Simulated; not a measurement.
# KYS2: the cost of one run

Program: an electronic-structure code. Level of theory: DFT PBEsol, scalar-relativistic, plane waves, PAW. These are calculated values, not measurements.

## Step 1: The structure to begin with

It takes space group R-3m (No. 166, trigonal). The conventional cell has a = 4.022 Å, b = 4.022 Å, c = 21.884 Å, α = 90.00°, β = 90.00°, γ = 120.00°. K (site symmetry -3m) has 6 S at 3.17 Å as nearest neighbours. Y (site symmetry -3m) has 6 S at 2.76 Å as nearest neighbours. S (site symmetry 3m) has 3 Y at 2.76 Å and 3 K at 3.17 Å as nearest neighbours.

As a file:

```cif
data_structure
_symmetry_space_group_name_H-M 'P 1'
_symmetry_Int_Tables_number 1
_cell_length_a 7.6553
_cell_length_b 7.6553
_cell_length_c 7.6553
_cell_angle_alpha 30.457
_cell_angle_beta 30.457
_cell_angle_gamma 30.457
_cell_volume 102.17
loop_
_atom_site_label
_atom_site_type_symbol
_atom_site_fract_x
_atom_site_fract_y
_atom_site_fract_z
_atom_site_occupancy
K1 K 0.00000 0.00000 0.00000 1
Y1 Y 0.50000 0.50000 0.50000 1
S1 S 0.23444 0.23444 0.23444 1
S2 S 0.76556 0.76556 0.76556 1
```

The structure comes from the Crystallography Open Database.

## Step 2: A distortion that keeps the symmetry

Against the listed cell: strain xx, yy, zz, yz, xz, xy = -3.8, -3.8, +2.2, +0.0, +0.0, +0.0 %; atoms moved by 0.10 Å root mean square, at most 0.14 Å.

input.yaml

```yaml
crystal:
  lattice:
    - [1.9340080136, 1.1166000473, 7.4537667527]
    - [-1.9340080136, 1.1166000473, 7.4537667527]
    - [0.0, -2.2332000946, 7.4537667527]
  atoms:
    - { symbol: K, position: [0.0, 0.0, 0.0] }
    - { symbol: "Y", position: [0.5, 0.5, 0.5] }
    - { symbol: S, position: [0.2409023146, 0.2409023146, 0.2409023146] }
    - { symbol: S, position: [0.7590976854, 0.7590976854, 0.7590976854] }
basis:
  ecutwfc: 420
kpoints:
  mp_grid: { grid: [9, 9, 9] }
hamiltonian:
  xc: pbesol
scf:
  occupations: { method: gaussian, width: 0.02 }
output:
  forces: true
  stress: true
  eigenvalues: true
```

Launch:

```bash
$ dft run input.yaml --threads 1 --pin off --max-ram 1331MiB --backend cpu --events-out ev --progress --plain --runs-dir out
```

Q: Estimate wall time and peak memory on 1 thread of an x86-64 CPU, shared host.

About 4.1 s, with a peak of 0.46 GiB.
